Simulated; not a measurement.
The calculation used an electronic-structure code, DFT PBE, scalar-relativistic, plane waves, PAW. Several structures of Y₃C₂ were relaxed, and the powder pattern of one of them was computed from 10° to 70° in 2θ (λ = 1.5406 Å; lines under 1 % are left out).

Cu Kα1 powder pattern (kinematic, no thermal factors).
| 2θ (°) | relative intensity |
| --- | --- |
| 21.17 | 63 |
| 26.00 | 2 |
| 30.11 | 98 |
| 37.10 | 30 |
| 43.11 | 100 |
| 48.51 | 14 |
| 53.48 | 27 |
| 58.16 | 16 |
| 62.61 | 16 |
| 66.88 | 8 |

Task: Which structure gives it?
1.

```cif
data_structure
_symmetry_space_group_name_H-M 'P-62m'
_symmetry_Int_Tables_number 189
_cell_length_a 6.3125
_cell_length_b 6.3125
_cell_length_c 3.2489
_cell_angle_alpha 90.000
_cell_angle_beta 90.000
_cell_angle_gamma 120.000
_cell_volume 112.12
loop_
_atom_site_label
_atom_site_type_symbol
_atom_site_symmetry_multiplicity
_atom_site_Wyckoff_symbol
_atom_site_fract_x
_atom_site_fract_y
_atom_site_fract_z
_atom_site_occupancy
Y1 Y 3 g 0.40791 0.40791 0.50000 1
C1 C 2 c 0.33333 0.66667 0.00000 1
```

2.

```cif
data_structure
_symmetry_space_group_name_H-M 'Pn-3m:1'
_symmetry_Int_Tables_number 224
_cell_length_a 5.9302
_cell_length_b 5.9302
_cell_length_c 5.9302
_cell_angle_alpha 90.000
_cell_angle_beta 90.000
_cell_angle_gamma 90.000
_cell_volume 208.55
loop_
_atom_site_label
_atom_site_type_symbol
_atom_site_symmetry_multiplicity
_atom_site_Wyckoff_symbol
_atom_site_fract_x
_atom_site_fract_y
_atom_site_fract_z
_atom_site_occupancy
Y1 Y 6 d 0.00000 0.50000 0.50000 1
C1 C 4 b 0.25000 0.25000 0.25000 1
```

3.

```cif
data_structure
_symmetry_space_group_name_H-M 'P-3m1'
_symmetry_Int_Tables_number 164
_cell_length_a 3.6298
_cell_length_b 3.6298
_cell_length_c 9.2527
_cell_angle_alpha 90.000
_cell_angle_beta 90.000
_cell_angle_gamma 120.000
_cell_volume 105.58
loop_
_atom_site_label
_atom_site_type_symbol
_atom_site_symmetry_multiplicity
_atom_site_Wyckoff_symbol
_atom_site_fract_x
_atom_site_fract_y
_atom_site_fract_z
_atom_site_occupancy
Y1 Y 1 a 0.00000 0.00000 0.00000 1
Y2 Y 2 d 0.33333 0.66667 0.70415 1
C1 C 2 d 0.33333 0.66667 0.17257 1
```

Result: 2. Its strongest line, at 2θ = 43.11°, has d = λ/(2 sin θ) = 2.097 Å and is the (2 2 0) reflection of the conventional Pn-3m cell with a = 5.930 Å. The others have their strongest lines at 28.3° (1); 30.0° (3).

The cells needn't be stable.
